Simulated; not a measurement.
# PRu: the cost of one run

Method: DFT PBE, scalar-relativistic, plane waves, PAW.

## Step 1: The system as given

The structure is orthorhombic, space group Pnma (No. 62). Conventional cell: a = 5.533 Å, b = 3.185 Å, c = 6.131 Å, α = 90.00°, β = 90.00°, γ = 90.00°. Around P (site symmetry m) lie 6 Ru at 2.33 to 2.55 Å. Around Ru (site symmetry m) lie 6 P at 2.33 to 2.55 Å.

As a file:

```xyz
8
Lattice="5.5334 0.0000 0.0000 0.0000 3.1849 0.0000 0.0000 0.0000 6.1313" Properties=species:S:1:pos:R:3 pbc="T T T"
P     3.8164    0.7962    0.4038
P     1.7169    2.3887    5.7275
P     1.0497    0.7962    2.6619
P     4.4836    2.3887    3.4694
Ru    2.6896    0.7962    4.3356
Ru    2.8438    2.3887    1.7957
Ru    5.4562    0.7962    4.8613
Ru    0.0771    2.3887    1.2699
```

This is candidate A: structure listed in a database for this formula (Pnma, No. 62).

(A quick probe on a coarse mesh, which set the mesh and smearing, is not shown.)

## Step 3: Relaxing cell and atoms (candidate A)

File input.yaml:

```yaml
crystal:
  lattice:
    - [5.5333869869, 0.0, 0.0]
    - [0.0, 3.18493435, 0.0]
    - [0.0, 0.0, 6.1312627877]
  atoms:
    - { symbol: P, position: [0.68971157, 0.25, 0.06585528] }
    - { symbol: P, position: [0.31028843, 0.75, 0.93414472] }
    - { symbol: P, position: [0.18971157, 0.25, 0.43414472] }
    - { symbol: P, position: [0.81028843, 0.75, 0.56585528] }
    - { symbol: Ru, position: [0.48605919, 0.25, 0.70712388] }
    - { symbol: Ru, position: [0.51394081, 0.75, 0.29287612] }
    - { symbol: Ru, position: [0.98605919, 0.25, 0.79287612] }
    - { symbol: Ru, position: [0.01394081, 0.75, 0.20712388] }
basis:
  ecutwfc: 420
kpoints:
  mp_grid: { grid: [8, 12, 6] }
hamiltonian:
  xc: pbe
scf:
  occupations: { method: gaussian, width: 0.1 }
output:
  forces: true
  stress: true
  eigenvalues: true
relax:
  adjacent_minimum: "off"
  f_tol: 0.01
  max_steps: 80
  cell: { stress_tol: 0.05 }
```

The run is started by

```bash
> dft run input.yaml --threads 1 --pin off --max-ram 2560MiB --backend cpu --events-out ev --progress --plain --runs-dir out
```

Q: Estimate wall time and peak memory on 1 thread of Intel Xeon Platinum 8259CL at 2.50GHz (Skylake/Cascade Lake), shared host.

About 7.3 min, with a peak of 0.82 GiB.
